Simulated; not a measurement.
## Is this LiAlF₄ structure stable?

The cell was found from a structure generator's guess, not taken from experiment.

Method: DFT PBE, scalar-relativistic, plane waves, PAW. Settings of the last relaxation (12-atom cell): 420 eV, 6×6×4 k points, Gaussian smearing of 0.02 eV, no spin polarisation.

```cif
data_structure
_symmetry_space_group_name_H-M 'P 1'
_symmetry_Int_Tables_number 1
_cell_length_a 5.8239
_cell_length_b 5.8239
_cell_length_c 9.5110
_cell_angle_alpha 90.000
_cell_angle_beta 90.000
_cell_angle_gamma 120.000
_cell_volume 279.37
loop_
_atom_site_label
_atom_site_type_symbol
_atom_site_fract_x
_atom_site_fract_y
_atom_site_fract_z
_atom_site_occupancy
Li1 Li 0.33333 0.66667 0.95874 1
Li2 Li 0.66667 0.33333 0.45874 1
Al1 Al 0.66667 0.33333 0.08376 1
Al2 Al 0.33333 0.66667 0.58376 1
F1 F 0.98365 0.49182 0.02451 1
F2 F 0.50818 0.49182 0.02451 1
F3 F 0.50818 0.01635 0.02451 1
F4 F 0.33333 0.66667 0.76201 1
F5 F 0.66667 0.33333 0.26201 1
F6 F 0.49182 0.98365 0.52451 1
F7 F 0.49182 0.50818 0.52451 1
F8 F 0.01635 0.50818 0.52451 1
```

The zero of energy is the elements' standard structures at the same level (F₂ as a molecule); no fitted shifts are applied.

Q: These tests were run: energy against the elements; phonons at Γ. What do they show?

A:

| test | result |
| --- | --- |
| energy against the elements | −3.312 eV/atom |
| phonons at Γ | lowest optical mode 9 cm⁻¹ |

It fails none of these tests. Other phases of the system weren't compared here, so this isn't yet thermodynamic stability. Phonons away from Γ weren't computed.

The run for the phonons used a 6×6×4 k mesh.

Wall times, where recorded: PBE single point (12 atoms), 12 s; PBE cell relaxation (2 runs, 12 atoms), 2 to 2.4 min each; PBE phonon run, 35 min. They ran on one thread of Arm Neoverse V1. Launch command: `dft run input.yaml --threads 1 --pin off --max-ram 2560MiB --backend cpu --events-out ev --progress --plain --runs-dir out`. This isn't a like-for-like benchmark. The hosts were shared, and the program was a development build.
